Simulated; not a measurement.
# A correction line for revPBE/cc-pVDZ: atomisation enthalpy at 298 K

The atomisation enthalpy at 298 K in kJ/mol of 6 O-containing molecules: x at revPBE/cc-pVDZ, y from tabulated heats of molecules and atoms (Active Thermochemical Tables, CRC Handbook of Chemistry and Physics). Shapes, held fixed at every level: PBE0-D4/def2-TZVP. Flexible molecules stand in one conformer, not always the lowest. Computed values hold a harmonic thermal term (PBE0-D4/def2-TZVP) and the atoms' spin-orbit lowering. Programs: an electronic-structure code.

```
                 molecule  x (kJ/mol)  y (kJ/mol)
          C2H6O (ethanol)        3116        3226
    C3H6O (allyl alcohol)        3721        3832
  C3H6O (propionaldehyde)        3801           ?
          C3H6O (acetone)        3834        3924
       C3H8O (1-propanol)        4253        4399
C3H8O2 (dimethoxymethane)        4603        4742
```

Problem. Fit y = c + s·x to the known rows and predict y for C3H6O (propionaldehyde).

Solution. 
1. Means of the 5 rows: x = 3905.40, y = 4024.6.
2. Σ(Δx)² = 1269725, Σ(Δx·Δy) = 1303713, so the slope is 1303713/1269725 = 1.0268.
3. Intercept: 4024.6 − (1.0268) × 3905.40 = 14.5. The largest residual of the fit is 27.
4. C3H6O (propionaldehyde): 14.5 + 1.0268 × 3801 = 3917 kJ/mol.

The tabulated heats give 3893 kJ/mol, so the prediction is off by +24 kJ/mol, within the largest residual. Uncorrected, revPBE/cc-pVDZ misses it by -92 kJ/mol, and the other rows by 119 on average. The line overshoots: the miss goes from -92 to +24. Left out in turn, the other rows are missed by 21 kJ/mol on average, so much of the error is systematic among these molecules.

Cost: 39 timed runs behind this took 0.1 s to 3.4 min of wall time each (median 4.8 s), on 1 to 4 threads of various Arm Neoverse and Intel Xeon processors (where recorded). Launch command of the longest: `dft run run.yaml --threads 1 --pin off --max-ram 2610MiB --events-out events.jsonl --progress --plain --runs-dir runs`. Some hosts were shared, and the program was a development build.
